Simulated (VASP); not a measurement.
# Zn: relaxation of the cell

Zn, P6_3/mmc (no. 194), 2 atoms in the cell. RPBE; PAW potentials Zn_sv_GW (PBE set).

What the run is for: choice of potentials; Relaxation passes: 2.

## Input

INCAR.step1:
```
GGA = RP ; ISMEAR = 1
SIGMA = 0.1 ; LWAVE = False
LCHARG = False ; NSW = 60
PREC = Accurate ; LASPH = True
LREAL = False ; ALGO = Normal
EDIFF = 1E-7 ; NELM = 120
GGA_COMPAT = False ; IBRION = 2
ISIF = 3 ; EDIFFG = -0.005
NELMIN = 4 ; ENCUT = 600
```

INCAR.step3, as INCAR.step1 but for:
```
- NSW = 60
- IBRION = 2
- ISIF = 3
- EDIFFG = -0.005
- NELMIN = 4
+ ISIF = 2
```

KPOINTS:
```
k-points
0
Gamma
  14 14 7
```

POSCAR.step1:
```
Zn
1.0
    2.6700000000      0.0000000000      0.0000000000
   -1.3350000000      2.3122878281      0.0000000000
    0.0000000000      0.0000000000      4.9660000000
Zn
2
Direct
    0.6666666667      0.3333333333      0.7500000000
    0.3333333333      0.6666666667      0.2500000000
```

Commands (each step's output is kept before the next begins):
```
cat potpaw_PBE.64/Zn_sv_GW/POTCAR > POTCAR
cp INCAR.step1 INCAR
cp POSCAR.step1 POSCAR
mpirun -np 1 vasp_std > vasp.out
cp CONTCAR POSCAR
mpirun -np 1 vasp_std > vasp.out
cp CONTCAR POSCAR
cp INCAR.step3 INCAR
mpirun -np 1 vasp_std > vasp.out
```

## Result

- Volume (A^3): 30.253
- Pressure left (GPa): -0.08
- Ionic steps: 12
- SCF steps in all: 116

Ionic steps (each pass sets up its plane waves anew for its first cell):

| Pass | Step | Energy (eV) | Volume (A^3/atom) | Pressure (GPa) | SCF steps |
|---|---|---|---|---|---|
| 1 | 1 | -1.50034 | 15.3296 | -0.45 | 13 |
| 1 | 2 | -1.50468 | 15.2335 | -0.28 | 9 |
| 1 | 3 | -1.50583 | 15.1757 | -0.04 | 9 |
| 1 | 4 | -1.50591 | 15.1564 | 0.04 | 8 |
| 1 | 5 | -1.50591 | 15.1518 | 0.03 | 7 |
| 1 | 6 | -1.50591 | 15.1461 | 0.05 | 7 |
| 2 | 7 | -1.50003 | 15.1461 | 0.02 | 13 |
| 2 | 8 | -1.50008 | 15.1501 | -0.11 | 7 |
| 2 | 9 | -1.50011 | 15.1549 | -0.16 | 7 |
| 2 | 10 | -1.50011 | 15.1645 | -0.25 | 8 |
| 2 | 11 | -1.50014 | 15.1550 | -0.19 | 7 |
| 2 | 12 | -1.50021 | 15.1264 | -0.04 | 8 |

The volume after each pass is 15.1461, 15.1264 A^3/atom.

VASP 6.6.1 took 464 s on 1 core (AMD EPYC 9R45 (Zen 5)), a shared host.
